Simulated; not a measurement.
# Band structure of Pb

```yaml
crystal:
  lattice:
    - [0.00000, 3.52780, 3.52780]
    - [3.52780, 0.00000, 3.52780]
    - [3.52780, 3.52780, 0.00000]
  atoms:
    - { symbol: Pb, position: [0.00000, 0.00000, 0.00000] }
    - { symbol: Pb, position: [0.25000, 0.25000, 0.25000] }
```

Atom numbers follow the list: Pb1, Pb2.

The cell was built from the diamond type and relaxed in the same program, and has space group Fd-3m; it needn't be a known or the stable phase.

No spin–orbit coupling, which matters for the heavy atoms here.

All numbers below come from DFT, r2SCAN, all-electron LAPW, scalar-relativistic.

Settings: a Γ-centred 9×9×9 k mesh, Fermi–Dirac smearing of 0.05 eV, basis error target 0.5 meV/atom, no spin polarisation.

Points in fractions of the reciprocal vectors of this cell: Γ (0, 0, 0), X (0.5, 0, 0.5), U (0.625, 0.25, 0.625), K (0.375, 0.375, 0.75), L (0.5, 0.5, 0.5), W (0.5, 0.25, 0.75). The path joins them by straight lines in the order Γ–X–U–K–Γ–L–W–X; legs that retrace an earlier one aren't tabulated. Energies are in eV from the Fermi level.

(1) List the levels at Γ between -20 and 7 eV.

(2) List the levels at K between -20 and 7 eV.

(3) List the levels at L between -20 and 7 eV.

(4) What is the band gap?

Results:

(1) -17.74 (×3), -17.67 (×2), -17.29 (×3), -17.28 (×2), -11.22, -4.33, 0.30 (×3), 2.45 (×3), 4.32.

(2) -17.83, -17.80, -17.65, -17.55, -17.49, -17.47, -17.46, -17.38, -17.20, -17.17, -9.05, -8.26, -2.61, -1.61, 1.05, 3.01, 5.17, 5.78, 6.53.

(3) -17.78 (×2), -17.72, -17.60 (×2), -17.36 (×2), -17.35, -17.22 (×2), -9.94, -7.28, -0.94, -0.78 (×2), 3.59 (×2), 5.69.

(4) none: bands cross the Fermi level, a metal.

Cost: the run behind this (2 atoms in its input) took 35 s on one thread of Arm Neoverse V1, with a peak memory of 0.47 GiB. The command was `dft run input.yaml --threads 1 --pin off --max-ram 2048MiB --backend cpu --events-out ev --progress --plain --runs-dir out`. The host was shared with other jobs. The program was a development build.
